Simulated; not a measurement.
Theory: DFT PBE, scalar-relativistic, plane waves, PAW. All cells share a 420 eV cutoff and Γ-centred k meshes spaced about 0.3 Å⁻¹ or finer (0.25 for metals, 2π included). No spin polarisation.

These relaxed cells of NaAg₂ both derive from the bcc lattice, more or less distorted, and differ in how Na and Ag are arranged on its sites.

Cell 1.

```
CELL_PARAMETERS angstrom
-1.77850 1.77850 5.06013
1.77850 -1.77850 5.06013
1.77850 1.77850 -5.06013
ATOMIC_POSITIONS crystal
Na 0.00000 0.00000 0.00000
Ag 0.31408 0.31408 0.00000
Ag 0.68592 0.68592 0.00000
```

Cell 2.

```
CELL_PARAMETERS angstrom
4.90513 0.00000 0.00000
-2.45256 4.24796 0.00000
0.00000 0.00000 2.88290
ATOMIC_POSITIONS crystal
Na 0.00000 0.00000 0.50000
Ag 0.66667 0.33333 0.86724
Ag 0.33333 0.66667 0.13276
```

Task: Which of the two orders is favoured, and by what margin per atom?

Result: Cell 2 (P-3m1) is lower; cell 1 (I4/mmm) lies 33 meV/atom higher. Cell 2, 20.0 Å³/atom, no gap on its mesh: Na is surrounded by 2 Na at 2.88 Å, 6 Ag at 3.02 Å and 6 Ag at 3.37 Å; Ag is surrounded by 5 Ag at 2.88–2.93 Å, 3 Na at 3.02 Å, 3 Na at 3.37 Å and 3 Ag at 3.54 Å. Cell 1, 21.3 Å³/atom, no gap on its mesh: Na has 10 Ag at 3.14–3.18 Å and 4 Na at 3.56 Å; around Ag lie 4 Ag at 2.83 Å and 5 Na at 3.14–3.18 Å. Another cell of the search lies lower still, by 99 meV/atom.

Cells relaxed within their symmetry can be saddle points. Other orderings may lie lower.

Run times: 3 of the runs behind this (PBE cell relaxation; inputs of 3 to 6 atoms) needed 56 s to 3.4 min of wall time each, on one thread of Arm Neoverse N1. Launch command: `dft run input.yaml --threads 1 --pin off --max-ram 2560MiB --backend cpu --events-out ev --progress --plain --runs-dir out`. The hosts were shared with other jobs. The program was a development build.
